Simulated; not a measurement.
# Stability checks on a candidate for GdAlO3

The cell was found from a structure generator's guess, not taken from experiment.

Theory: DFT PBE, scalar-relativistic, plane waves, PAW. Plane waves to 420 eV, an 8×8×8 mesh through Γ for the 5-atom cell and 0.02 eV Gaussian smearing; collinear spin.

```
Gd Al O
1.0
     3.73726    0.00000    0.00000
     0.00000    3.73726    0.00000
     0.00000    0.00000    3.73726
Gd Al O
1 1 3
Direct
  0.50000 0.50000 0.50000
  0.00000 0.00000 0.00000
  0.50000 0.00000 0.00000
  0.00000 0.50000 0.00000
  0.00000 0.00000 0.50000
```

The zero of energy is the elements' standard structures at the same level (O₂ as a molecule); no fitted shifts are applied.

Task: These tests were run: energy against the elements; phonons on a 2×2×2 q mesh. What do they show?

Result:

```csv
test,result
energy against the elements,−3.169 eV/atom
phonons on a 2×2×2 q mesh,imaginary modes down to 247i cm⁻¹
```

It fails one test: phonons on a 2×2×2 q mesh. So it isn't even a local minimum.

The 4f shell of Gd is treated without a Hubbard U, which places its levels poorly. The magnetic state reached may not be the lowest. The run for the phonons used an 8×8×8 k mesh. The cell carries site moments Gd 6.9 μB.

Wall times, where recorded: PBE single point (5 atoms), 3 s; PBE cell relaxation (3 runs, 5 atoms), 6.2 to 11 s each; PBE phonon run, 8.7 min. They ran on one thread of Intel Xeon 6975P-C (Granite Rapids). The times give a sense of scale, and aren't a controlled comparison. The hosts were shared, and the program was a development build.
